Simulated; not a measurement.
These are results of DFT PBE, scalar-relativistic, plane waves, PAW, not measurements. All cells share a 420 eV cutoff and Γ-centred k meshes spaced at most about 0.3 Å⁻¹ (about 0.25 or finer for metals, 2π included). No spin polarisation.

Temperature and zero-point effects are left out.

Compare these two cells of SbTe2O3, each relaxed at this level.

A.

```yaml
crystal:
  lattice:
    - [4.66187, 0.00000, 0.00000]
    - [0.00000, 4.66187, 0.00000]
    - [0.00000, 0.00000, 5.22933]
  atoms:
    - { symbol: Sb, position: [0.00000, 0.00000, 0.32133] }
    - { symbol: Te, position: [0.50000, 0.00000, 0.84564] }
    - { symbol: Te, position: [0.00000, 0.50000, 0.84564] }
    - { symbol: O, position: [0.50000, 0.00000, 0.22586] }
    - { symbol: O, position: [0.00000, 0.50000, 0.22586] }
    - { symbol: O, position: [0.50000, 0.50000, 0.83012] }
```

B.

```yaml
crystal:
  lattice:
    - [5.76027, 0.00000, 0.00000]
    - [-2.88014, 4.98854, 0.00000]
    - [0.00000, 0.00000, 3.36749]
  atoms:
    - { symbol: Sb, position: [0.00000, 0.00000, 0.00000] }
    - { symbol: Te, position: [0.33333, 0.66667, 0.00000] }
    - { symbol: Te, position: [0.66667, 0.33333, 0.00000] }
    - { symbol: O, position: [0.50000, 0.00000, 0.50000] }
    - { symbol: O, position: [0.50000, 0.50000, 0.50000] }
    - { symbol: O, position: [0.00000, 0.50000, 0.50000] }
```

Question: Which form is favoured at zero pressure, and by what margin per atom?

Answer: A is lower, by 0.32 eV/atom. A has space group P4mm (No. 99), 18.9 Å³/atom and no gap on its mesh; B has space group P6/mmm (No. 191), 16.1 Å³/atom and no gap. The shortest distance is 1.99 Å (Te–O) in A and 2.37 Å (Te–O) in B. In A, Sb is surrounded by 4 O at 2.38 Å; Te has 1 O at 1.99 Å and 2 O at 2.33 Å; around O on a site of symmetry 2mm lie 1 Te at 1.99 Å and 2 Sb at 2.38 Å; 1 more site not described. In B, around Sb lie 6 Te at 3.33 Å, 12 O at 3.34 Å and 2 Sb at 3.37 Å; around Te lie 6 O at 2.37 Å, 3 Sb at 3.33 Å and 5 Te at 3.33–3.37 Å; O is surrounded by 4 Te at 2.37 Å, 4 O at 2.88 Å and 4 Sb at 3.34 Å. Both come from invented guesses.

No dispersion correction is applied, so the spacing and binding between layers, chains or molecules are poorly described (P4mm), and this can change margins and order among such cells. These runs have no spin–orbit coupling, which can matter for Sb and Te. In P4mm, P6/mmm an odd number of electrons in the primitive cell allows no gap without spin; a larger cell or a magnetic state could open one. Cells relaxed within their symmetry can be saddle points.
